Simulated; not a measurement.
**Ga started on an As site next to As started on a Ga site in zincblende GaAs, 64 atoms, charge 0**

Method: DFT, PBEsol, PAW, plane waves.

Command:

```sh
dft run in.yaml --threads 8 --pin off --max-ram 118750MiB --runs-dir r --events-out ev --progress --plain --backend cuda --devices 0, --max-vram 170GiB
```

The input less its lattice and atoms:

```yaml
crystal:
  symmetry: { detect: false }
kpoints:
  mp_grid: { grid: [1, 1, 1], shift: [0.25, 0.25, 0.25] }
hamiltonian:
  xc: pbesol
scf:
  occupations: { method: fermi_dirac, width: 0.01 }
relax:
  f_tol: 0.03
  max_steps: 80
  escape_saddle: false
  adjacent_minimum: "off"
output:
  forces: true
  eigenvalues: true
  populations: true
```

Start:

```
Ga As
1.0
    11.32000    0.00000    0.00000
     0.00000   11.32000    0.00000
     0.00000    0.00000   11.32000
Ga As
32 32
Cartesian
  11.3139 11.3114 0.0195
  11.2775 0.0148 5.6783
  0.0075 5.6757 11.3153
  11.2976 5.6381 5.6334
  5.6685 0.0110 11.3097
  5.6528 11.3095 5.6572
  5.6610 5.6490 11.3053
  7.0983 7.0847 7.0613
  2.8572 2.8565 11.2983
  2.8263 2.8363 5.6363
  2.8271 8.4898 11.2846
  2.8506 8.4833 5.7011
  8.5088 2.8043 0.0050
  8.4935 2.8593 5.6671
  8.5183 8.5170 0.0073
  8.5120 8.4961 5.6503
  2.8214 11.3015 2.8588
  2.8302 11.2973 8.5211
  2.8462 5.6238 2.8272
  2.8336 5.6539 8.4685
  8.4945 11.3121 2.8287
  8.4650 11.3078 8.5004
  8.4952 5.6868 2.8387
  8.5116 5.6645 8.4884
  11.3193 2.8458 2.8362
  11.2869 2.8027 8.4858
  0.0320 8.4778 2.8045
  0.0361 8.5021 8.4935
  5.6721 2.8488 2.8350
  5.6427 2.8538 8.5255
  5.6126 8.4796 2.8736
  5.6824 8.4705 8.5195
  5.6596 5.6576 5.6995
  1.4352 1.3982 1.4142
  1.4019 1.4177 7.0723
  1.4153 7.0901 1.4206
  1.4130 7.0906 7.0829
  7.1270 1.4170 1.3962
  7.1079 1.3983 7.0757
  7.0997 7.0885 1.4283
  4.2534 4.2266 1.4635
  4.2407 4.2329 7.0700
  4.2656 9.8880 1.4258
  4.2450 9.8384 7.0789
  9.9108 4.2425 1.4032
  9.8769 4.2368 7.0743
  9.8998 9.9096 1.4152
  9.9069 9.8956 7.0666
  4.2535 1.4007 4.2980
  4.2357 1.4115 9.9160
  4.2591 7.0541 4.2307
  4.2322 7.0824 9.8892
  9.9149 1.4118 4.2386
  9.9188 1.4070 9.9423
  9.8801 7.0901 4.2683
  9.8916 7.0834 9.8840
  1.4090 4.2658 4.2610
  1.3949 4.2293 9.8748
  1.4389 9.9099 4.2094
  1.4378 9.8831 9.9206
  7.0769 4.2317 4.2491
  7.0834 4.2195 9.9280
  7.0973 9.9002 4.2708
  7.0731 9.9046 9.8923
```

Steps:

```json
{"step": "start", "energy less the first (eV)": "0.000", "largest force component (eV/Å)": "1.066"}
{"step": "1", "energy less the first (eV)": "-0.625", "largest force component (eV/Å)": "0.299"}
{"step": "2", "energy less the first (eV)": "-0.672", "largest force component (eV/Å)": "0.074"}
{"step": "3", "energy less the first (eV)": "-0.677", "largest force component (eV/Å)": "0.012"}
```

A structure on the way, about -0.62 eV from the start:

```
Ga As
1.0
    11.32000    0.00000    0.00000
     0.00000   11.32000    0.00000
     0.00000    0.00000   11.32000
Ga As
32 32
Direct
  0.99856 0.99997 0.00121
  0.99871 0.00149 0.50055
  0.00092 0.49950 0.00044
  0.99887 0.49879 0.49932
  0.50009 0.00016 0.00114
  0.50000 0.99938 0.49965
  0.50180 0.49964 0.99972
  0.63428 0.63375 0.63266
  0.24960 0.24838 0.99795
  0.24928 0.24743 0.49629
  0.24816 0.75004 0.00004
  0.25144 0.75250 0.50615
  0.74992 0.24655 0.00156
  0.75042 0.25128 0.50458
  0.75096 0.75013 0.99911
  0.74987 0.74897 0.49764
  0.24739 0.99715 0.25073
  0.24800 0.99960 0.75051
  0.24914 0.49578 0.24837
  0.25149 0.50390 0.74984
  0.74932 0.99999 0.24822
  0.74811 0.99799 0.74974
  0.75103 0.50498 0.25059
  0.74959 0.49902 0.74809
  0.99909 0.24872 0.24898
  0.00169 0.24615 0.74970
  0.00322 0.74808 0.24779
  0.00001 0.74981 0.74987
  0.49680 0.24893 0.24830
  0.50462 0.25176 0.75155
  0.50184 0.74918 0.25275
  0.49927 0.74701 0.75015
  0.51133 0.50993 0.51072
  0.12515 0.12391 0.12470
  0.12680 0.12463 0.62434
  0.12699 0.62328 0.12520
  0.12390 0.62457 0.62410
  0.62430 0.12562 0.12659
  0.62412 0.12411 0.62560
  0.62495 0.62570 0.12465
  0.37421 0.37393 0.12308
  0.37506 0.37455 0.62150
  0.37512 0.87268 0.12688
  0.37509 0.87796 0.62836
  0.87321 0.37457 0.12575
  0.87855 0.37263 0.62813
  0.87534 0.87357 0.12516
  0.87522 0.87456 0.62321
  0.37499 0.12227 0.37384
  0.37566 0.12497 0.87271
  0.37358 0.62152 0.37531
  0.37427 0.62588 0.87930
  0.87266 0.12587 0.37465
  0.87478 0.12359 0.87467
  0.87891 0.62757 0.37383
  0.87529 0.62253 0.87464
  0.12370 0.37410 0.37477
  0.12638 0.37479 0.87240
  0.12476 0.87295 0.37614
  0.12362 0.87499 0.87611
  0.62244 0.37315 0.37395
  0.62855 0.37384 0.87837
  0.62707 0.87762 0.37393
  0.62245 0.87442 0.87500
```

End:

```
Ga As
1.0
    11.32000    0.00000    0.00000
     0.00000   11.32000    0.00000
     0.00000    0.00000   11.32000
Ga As
32 32
Direct
  0.99953 0.99891 0.99951
  0.00085 0.00033 0.50057
  0.00091 0.50003 0.00090
  0.99991 0.49984 0.50047
  0.50055 0.00028 0.00093
  0.50052 0.99918 0.50045
  0.50042 0.49983 0.99987
  0.63414 0.63347 0.63404
  0.24930 0.24876 0.99889
  0.24951 0.24879 0.49646
  0.24885 0.74958 0.00079
  0.25085 0.75125 0.50363
  0.75015 0.24831 0.00077
  0.75174 0.25030 0.50352
  0.75020 0.74967 0.99802
  0.74780 0.74723 0.49784
  0.24927 0.99841 0.24933
  0.24892 0.00015 0.74999
  0.24944 0.49584 0.24938
  0.25082 0.50299 0.75172
  0.75009 0.00016 0.24883
  0.75017 0.99741 0.75023
  0.75179 0.50301 0.25087
  0.74786 0.49724 0.74774
  0.99901 0.24871 0.24931
  0.00079 0.24814 0.75003
  0.00077 0.74944 0.24886
  0.99800 0.74969 0.75027
  0.49650 0.24873 0.24932
  0.50371 0.25021 0.75184
  0.50355 0.75104 0.25090
  0.49790 0.74704 0.74785
  0.50915 0.50847 0.50917
  0.12451 0.12390 0.12442
  0.12677 0.12604 0.62504
  0.12674 0.62452 0.12669
  0.12471 0.62501 0.62554
  0.62518 0.12609 0.12663
  0.62559 0.12414 0.62552
  0.62555 0.62493 0.12472
  0.37454 0.37391 0.12338
  0.37503 0.37433 0.62299
  0.37489 0.87349 0.12550
  0.37456 0.87720 0.62708
  0.87414 0.37433 0.12539
  0.87791 0.37379 0.62700
  0.87479 0.87414 0.12448
  0.87501 0.87448 0.62294
  0.37462 0.12275 0.37454
  0.37488 0.12477 0.87409
  0.37495 0.62226 0.37507
  0.37439 0.62638 0.87789
  0.87407 0.12481 0.37485
  0.87476 0.12384 0.87475
  0.87788 0.62643 0.37450
  0.87502 0.62235 0.87505
  0.12345 0.37395 0.37458
  0.12532 0.37430 0.87404
  0.12533 0.87355 0.37487
  0.12451 0.87422 0.87472
  0.62286 0.37439 0.37492
  0.62709 0.37390 0.87788
  0.62705 0.87721 0.37437
  0.62284 0.87443 0.87504
```

The run converged.

Time: 3.9 s of wall time on one NVIDIA GB200 with 8 processor threads, on a host shared with other runs; peak host memory 2 GiB.

Problem. How much energy did the relaxation gain, and which atom moved most?

Solution. 0.68 eV in 3 steps, from a start with small random displacements; atom 8 (Ga) moved 0.17 Å, the median atom 0.04 Å (drift of the whole cell removed).

The one k point has no symmetry partners, which can distort the end along one axis.
